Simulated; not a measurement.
Structure: an ordered 4-atom cell of LuGaAs2 on the rocksalt lattice (R-3m), at its r2SCAN minimum. The symmetry is R-3m (No. 166, trigonal); conventional cell a = 3.901 Å, c = 19.268 Å, 21.16 Å³ an atom. Ga is surrounded by 6 As at 2.69 Å; Lu is surrounded by 6 As at 2.84 Å; As is surrounded by 3 Ga at 2.69 Å and 3 Lu at 2.84 Å.

The questions ask for values computed with a PAW code on this geometry. The calculation is non-magnetic, and the structure need not be a phase that has been made.

Given (8×8×8 mesh): With PBE the bands overlap by 1.47 eV (counted from 1, band 34 peaks at Γ–S₀ (0.10 of the way from Γ) and band 35 bottoms out at F): no gap.

Problem. Estimate the gap with PBE+SOC on 8×8×8.

Solution. With PBE+SOC the bands overlap by 1.49 eV (counted from 1, band 68 peaks at Γ–S₀ (0.10 of the way from Γ) and band 69 bottoms out at F): no gap.

Problem. What does r2SCAN give for the gap (8×8×8 mesh)?

Solution. With r2SCAN the bands overlap by 1.20 eV (counted from 1, band 34 peaks at Γ–S₀ (0.10 of the way from Γ) and band 35 bottoms out at F): no gap.

Problem. What do these levels agree on?

Solution. No level opens a gap, but no hybrid is among them, and semilocal functionals can close a real gap.

Only the levels marked +SOC include spin-orbit coupling.

Overlapping bands make a metal at that level, for which these meshes are coarse; small forces, stresses and energy differences are uncertain.

Where an edge lies off the special points, it is a point of the mesh or the k point where a search put PBE's edge or least direct gap, reused for the other functionals, whose own edges may lie a little apart; PBE's own value is read along its path and can be a few hundredths of an eV high.

Run times: 5 timed runs behind this (inputs of 4 atoms) took 21 s to 3.4 min of wall time each (median 49 s), on 2 threads of Arm Neoverse N1. Among them: PBE band structure, 21 s; r2SCAN single point, 40 s; PBE relaxation, 49 s; r2SCAN relaxation, 3.4 min. Launch command: `dft run input.yaml --threads 2 --pin off --max-ram 2211MiB --backend cpu --events-out ev --progress --plain --runs-dir out`. The times give a sense of scale, and aren't a controlled comparison. The hosts were shared, so the times are rough. The program was a development build.
